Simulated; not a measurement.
## Settings compared: NbRh$_{3}$

Run with:

```bash
dft run input.yaml --threads 1 --pin off --max-ram 2560MiB --backend cpu --events-out ev --progress --plain --runs-dir out
```

input.yaml:

```yaml
crystal:
  lattice:
    - [3.831868, 0.0, 0.0]
    - [0.0, 3.831868, 0.0]
    - [0.0, 0.0, 3.831868]
  atoms:
    - { symbol: Nb, position: [0.0, 0.0, 0.0] }
    - { symbol: Rh, position: [0.0, 0.5, 0.5] }
    - { symbol: Rh, position: [0.5, 0.0, 0.5] }
    - { symbol: Rh, position: [0.5, 0.5, 0.0] }
  symmetry: { tolerance: 0.0003 }
kpoints:
  mp_grid: { grid: [5, 5, 5], shift: [0, 0, 0] }
magnetization:
  spin_polarized: false
scf:
  occupations: { method: fermi_dirac, width: 0.0293 }
hamiltonian:
  pseudopotentials: { kind: paw }
  xc: pbe
basis:
  ecutwfc: 420
output:
  forces: true
  stress: true
  eigenvalues: true
relax:
  max_steps: 40
  cell: {}
```

Origin of the cell: a known structure type with other elements, at an estimated volume, so it need not be a known compound.

Output of this run (shortened):

```
Pseudopotentials: kind: paw
Pseudopotential: Nb, paw, valence charge 13, recommended cutoff 420 eV (normal), Nb.paw
Pseudopotential: Rh, paw, valence charge 17, recommended cutoff 420 eV (normal), Rh.paw
Functional definition: PBE
  exchange = pbe_x(kappa = kappa, mu = beta*pi^2/3)
  correlation = pbe_c(beta = beta)
Crystal: 4 atoms, lattice volume = 56.264 Å³
Basis set: ecut = 420 eV, 1141 PW (Γ), exchange–correlation on 54×54×54 points (8 copies of the dense FFT grid, shifted against one another)
Bands: 39, of which v1, the nominal top of the filled ones, is band 32 counted from 1 (31 counted from 0)
Symmetry: 48 space group operations
Space group: Pm-3m (ITA 221), of the structure as read, at distance tolerance 1.1e-3 Å
k-points: 10 of 125
[… 4 lines left out …]
Initial density: superposition of atomic densities (neutral atoms: chi_scale 0, normalization atom), corrected by the library's trained network
Functional: x = pbe(κ = 0.804, μ = 0.219515), c = pbe(β = 0.066725)
SCF iter   1: F=—  HF=-23762.952579 eV  Δρ=5.88e-3  dr2=3.33e-2  defer=1
SCF iter   2: F=—  HF=-23762.952392 eV  Δρ=2.87e-3  dr2=8.73e-3  defer=10
SCF iter   3: F=—  HF=-23762.951882 eV  Δρ=4.92e-4  dr2=2.91e-4  defer=10
SCF iter   4: F=—  HF=-23762.951855 eV  Δρ=1.05e-4  dr2=4.90e-6  defer=10
SCF iter   5: F=—  HF=-23762.951832 eV  Δρ=3.79e-5  dr2=1.46e-6  defer=10
SCF iter   6: F=-23762.951831 eV  HF=-23762.951831 eV  Δρ=8.97e-6  dr2=4.61e-8
relax step   1: F+E_penalty+E_count = -23762.951831 eV  Δ(F+E_penalty+E_count) = +0.000e0 eV  max|allowed force component| = 0.0 eV/Å  Δτ_max = 0.0000 Å  P = +13.229 GPa  Ω = 56.264 Å³  (6 SC […]
relax step   2: F+E_penalty+E_count = -23762.930987 eV  Δ(F+E_penalty+E_count) = +2.084e-2 eV  max|allowed force component| = 0.0 eV/Å  Δτ_max = 0.0000 Å  P = -11.759 GPa  Ω = 62.189 Å³  ener […]
relax step   3: F+E_penalty+E_count = -23763.056416 eV  Δ(F+E_penalty+E_count) = -1.046e-1 eV  max|allowed force component| = 0.0 eV/Å  Δτ_max = 0.0000 Å  P = -0.835 GPa  Ω = 59.171 Å³  energ […]
relax step   4: F+E_penalty+E_count = -23763.057040 eV  Δ(F+E_penalty+E_count) = -6.234e-4 eV  max|allowed force component| = 0.0 eV/Å  Δτ_max = 0.0000 Å  P = -0.072 GPa  Ω = 58.990 Å³  energ […]
relax step   5: F+E_penalty+E_count = -23763.057054 eV  Δ(F+E_penalty+E_count) = -1.403e-5 eV  max|allowed force component| = 0.0 eV/Å  Δτ_max = 0.0000 Å  P = +0.000 GPa  Ω = 58.973 Å³  energ […]
relax step   6: F+E_penalty+E_count = -23763.058658 eV  Δ(F+E_penalty+E_count) = -1.604e-3 eV  max|allowed force component| = 0.0 eV/Å  Δτ_max = 0.0000 Å  P = +0.002 GPa  Ω = 58.973 Å³  stress off target by 1.58e-3 GPa […]
SCF 6 converged in 6 iterations: F = -23763.058658 eV  dr2 = 5.14e-13
basis re-selected at this cell: Δ(F+E_penalty+E_count) = -1.604e-3 eV, ΔP = +0.001 GPa vs the last step (what re-selecting the basis moved, of the pressure what is left beyond the Pulay corre […]
SCF converged after 6 iterations
Free energy (F): -23763.058658 eV
Harris-Foulkes:  -23763.058658 eV  (|F-HF|=3.64e-12)
Internal energy: -23763.041674 eV  (E = F + TS)
E sigma→0 (E₀):  -23763.050166 eV
Entropy (-TS):   -0.016984 eV (-4.246 meV/atom)
Fermi energy:    21.223596 eV
--- Per-component energies (eV) ---
  E_band       = -344.143195
  E_kinetic    = 2115.069850
  E_local      = -5627.736460  (includes V_loc(G=0)·N_el)
  E_nonlocal   = 1180.631035
  E_hartree    = 1979.373200
  E_xc         = -842.701196
  E_vxc        = -1050.586652  (∫ρ·V_xc dr)
  E_paw        = -13833.438105  (= ΣΔE_a)
  E_vpaw       = -920.270015  (= ΣTr[D̂ρ^β])
  E_aug_tail   = 0.002669  (compensation charges beyond the density's cutoff)
  E_ewald      = -8734.242666
  E_smearing   = -0.016984  (= −TS)
  Σ components = -23763.058658   (vs F -23763.058658, Δ=0.00e0)
--- Forces (eV/Å), atoms counted from 1 ---
  atom   1  Nb     0.000000     0.000000    -0.000000
  atom   2  Rh    -0.000000     0.000000    -0.000000
  atom   3  Rh    -0.000000     0.000000    -0.000000
  atom   4  Rh    -0.000000     0.000000     0.000000
  max |Σ_I F_I| component: 0.0 eV/Å
--- Stress (GPa, compression-positive) ---
        0.001580      -0.000000      -0.000000
       -0.000000       0.001580      -0.000000
       -0.000000      -0.000000       0.001580
  P = ⅓ Tr σ = 0.0016 GPa (0.016 kbar)
--- Relaxed structure (5 steps of the walk, 4 accepted, 1 SCFs on fresh bases) ---
  F+E_penalty+E_count = -23763.058658 eV   max|allowed force component| = 0.0 eV/Å   (the final SCF, on the basis selected at the relaxed cell)
  cell:  # Å, volume = 58.9733 Å³
    - [3.892409, 0.0, 0.0]
    - [0.0, 3.892409, 0.0]
    - [0.0, 0.0, 3.892409]
  atoms:
    - { symbol: Nb, position: [0.0, 0.0, 0.0] }
    - { symbol: Rh, position: [0.0, 0.5, 0.5] }
    - { symbol: Rh, position: [0.5, 0.0, 0.5] }
    - { symbol: Rh, position: [0.5, 0.5, 0.0] }
```

The same input was run again with these changes:

1. `basis.ecutrho_ratio` default → 8; `scf.occupations.method` fermi_dirac → cold; `scf.occupations.width` 0.0293 → 0.1
2. `scf.occupations.width` 0.0293 → default; `scf.occupations.method` fermi_dirac → tetrahedron_uncorrected; `hamiltonian.xc` pbe → lda
3. `hamiltonian.hubbard` default → { sites: [{ species: Rh, l: d, u_eff: 4.0 }], double_counting: fll }
4. `scf.n_extra_bands` default → 1

```json
{"run": "base", "end": "converged", "SCF iterations": "39", "volume (Å³/atom)": "14.74", "max force component (eV/Å)": "0.000", "moment (μB)": "–", "ΔE(σ→0) (meV/atom)": "0"}
{"run": "1", "end": "converged", "SCF iterations": "34", "volume (Å³/atom)": "14.74", "max force component (eV/Å)": "0.000", "moment (μB)": "–", "ΔE(σ→0) (meV/atom)": "-0.26"}
{"run": "2", "end": "converged", "SCF iterations": "24", "volume (Å³/atom)": "13.98", "max force component (eV/Å)": "0.000", "moment (μB)": "–", "ΔE(σ→0) (meV/atom)": "–"}
{"run": "3", "end": "converged", "SCF iterations": "34", "volume (Å³/atom)": "14.75", "max force component (eV/Å)": "0.000", "moment (μB)": "–", "ΔE(σ→0) (meV/atom)": "–"}
{"run": "4", "end": "converged", "SCF iterations": "38", "volume (Å³/atom)": "14.74", "max force component (eV/Å)": "0.000", "moment (μB)": "–", "ΔE(σ→0) (meV/atom)": "0.00"}
```

Energies are compared only where functional, datasets, charge and starting cell are the same.

Caveats of the base run: no moments, though an odd count or open d shells may carry them; the k mesh is coarse if the cell is a metal; the relaxation held the start's symmetry, so the end may be a saddle point.

Run 2: forces and stress under tetrahedra may miss the slope of the energy.

The base run ran for 11 s of wall time on 1 CPU thread(s) of a shared host, from the program's own first density.
